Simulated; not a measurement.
Level of theory: DFT PBE, scalar-relativistic, plane waves, PAW. Cutoff 420 eV, Γ-centred meshes of about 0.25 Å⁻¹ or finer for metals and 0.3 Å⁻¹ for insulators (2π included), Gaussian smearing. Collinear spin where magnetic atoms keep a moment.

These are static total energies at zero pressure.

Two forms of CrSiS were relaxed alike.

A. (no moments)

Space group P6_3mc (No. 186). a = 3.000 Å, b = 3.000 Å, c = 10.309 Å, α = 90.00°, β = 90.00°, γ = 120.00°
| atom | site | symmetry | x | y | z |
| --- | --- | --- | --- | --- | --- |
| Cr | 2a | 3m. | 0.0000 | 0.0000 | 0.5424 |
| Si | 2b | 3m. | 0.6667 | 0.3333 | 0.3796 |
| S | 2b | 3m. | 0.3333 | 0.6667 | 0.1871 |

B. (ferromagnetic moments up to 1.7 μB)

Space group P4/nmm:1 (No. 129). a = 3.411 Å, b = 3.411 Å, c = 7.077 Å, α = 90.00°, β = 90.00°, γ = 90.00°
```
atom  site  symmetry       x       y       z
  Cr    2c       4mm  0.5000  0.0000  0.7408
  Si    2a      -4m2  0.0000  0.0000  0.0000
   S    2c       4mm  0.5000  0.0000  0.3748
```

Problem. Which is lower in energy, and by how much?

Solution. B is lower, by 72 meV/atom. A has space group P6_3mc (No. 186), 13.4 Å³/atom and no gap on its mesh; B has space group P4/nmm (No. 129), 13.7 Å³/atom and no gap. Counting S or Si atoms around Cr (for each partner element, those within 1.25 times its shortest distance or 1.15 times the sum of covalent radii, where it is the nearest in units of that sum or under 1.3), A has Cr 6 and B has Cr 9. B holds Si–Si nets (shortest 2.41 Å); in A the shortest Si–Si distance is 3.00 Å. Their magnetic states differ too, which can make part of the margin. In A, Cr has 3 S at 2.29 Å, 3 Si at 2.41 Å and 6 Cr at 3.00 Å; Si is surrounded by 3 Cr at 2.41 Å, 3 S at 2.63 Å, 6 Si at 3.00 Å and 1 S at 3.17 Å; S has 3 Cr at 2.29 Å, 3 Si at 2.63 Å, 6 S at 3.00 Å and 1 Si at 3.17 Å. In B, Cr is surrounded by 4 Si at 2.50 Å and 5 S at 2.55–2.59 Å; Si is surrounded by 4 Si at 2.41 Å and 4 Cr at 2.50 Å; S is surrounded by 5 Cr at 2.55–2.59 Å. Both come from trial cells of a structure search. The search's lowest cell is the arrangement of B with opposed moments up to 2.0 μB, 15 meV/atom below it.

A magnetic state wasn't ruled out in cells without spin, among them P6_3mc. No Hubbard U is applied to the 3d shell of Cr. Cells relaxed within their symmetry can be saddle points. Some candidate types were left out of the draw beforehand, so a known form may be missing.

Time and hardware: 4 of the runs behind this (inputs of 6 to 12 atoms; 1 unconverged or failed) lasted 54 s to 4 min of wall time each, on one thread of Arm Neoverse V1. Launch command: `dft run input.yaml --threads 1 --pin off --max-ram 2560MiB --backend cpu --events-out ev --progress --plain --runs-dir out`. The hosts were shared with other jobs. The program was a development build.
